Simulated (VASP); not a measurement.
# N: free atom by spin multiplicity

N, atom in box, 1 atom in the cell. PBEsol, fixed spin multiplicity; PAW potentials N (PBE set).

Vacuum (Å): 15.

## Input

INCAR.step1:
```
SYSTEM = N
ALGO = All
EDIFF = 1E-5
ENCUT = 700
GGA = PS
ISMEAR = 0
ISPIN = 2
ISYM = 0
LASPH = .True.
LCHARG = .False.
LMAXMIX = 4
LORBIT = 11
LREAL = .False.
LWAVE = .False.
MAGMOM = 1
NBANDS = 12
NELM = 70
NUPDOWN = 1
PREC = Accurate
SIGMA = 0.002
```

INCAR.step2, as INCAR.step1 but for:
```
- MAGMOM = 1
- NUPDOWN = 1
+ MAGMOM = 3
+ NUPDOWN = 3
```

INCAR.step3 changes the same tags again: MAGMOM = 5; NUPDOWN = 5.

KPOINTS:
```
k-points
0
Gamma
  1 1 1
```

POSCAR:
```
N
1.0
   15.0000000000      0.0000000000      0.0000000000
    0.0000000000     15.3000000000      0.0000000000
    0.0000000000      0.0000000000     15.6000000000
N
1
Direct
    0.5000000000      0.5000000000      0.5000000000
```

Commands (each step's output is kept before the next begins):
```
cat potpaw_PBE.64/N/POTCAR > POTCAR
cp INCAR.step1 INCAR
mpirun -np 4 vasp_gam > vasp.out
rm WAVECAR CHG
cp INCAR.step2 INCAR
mpirun -np 4 vasp_gam > vasp.out
rm WAVECAR CHG
cp INCAR.step3 INCAR
mpirun -np 4 vasp_gam > vasp.out
```

## Result

- Unpaired electrons plus one, at the lowest energy: 4
- Energy of the lowest multiplicity (eV, against VASP's reference atom): -3.19

Energy by multiplicity:

| Unpaired electrons plus one | Energy (eV) | Whole occupations |
|---|---|---|
| 2 | 1.281 | yes |
| 4 | 0.000 | yes |
| 6 | 16.087 | yes |

Limits: A fixed number of unpaired electrons doesn't make a pure spin state.

VASP 6.6.1 took 588 s on 4 cores (Intel Xeon 6975P-C (Granite Rapids)), a shared host.
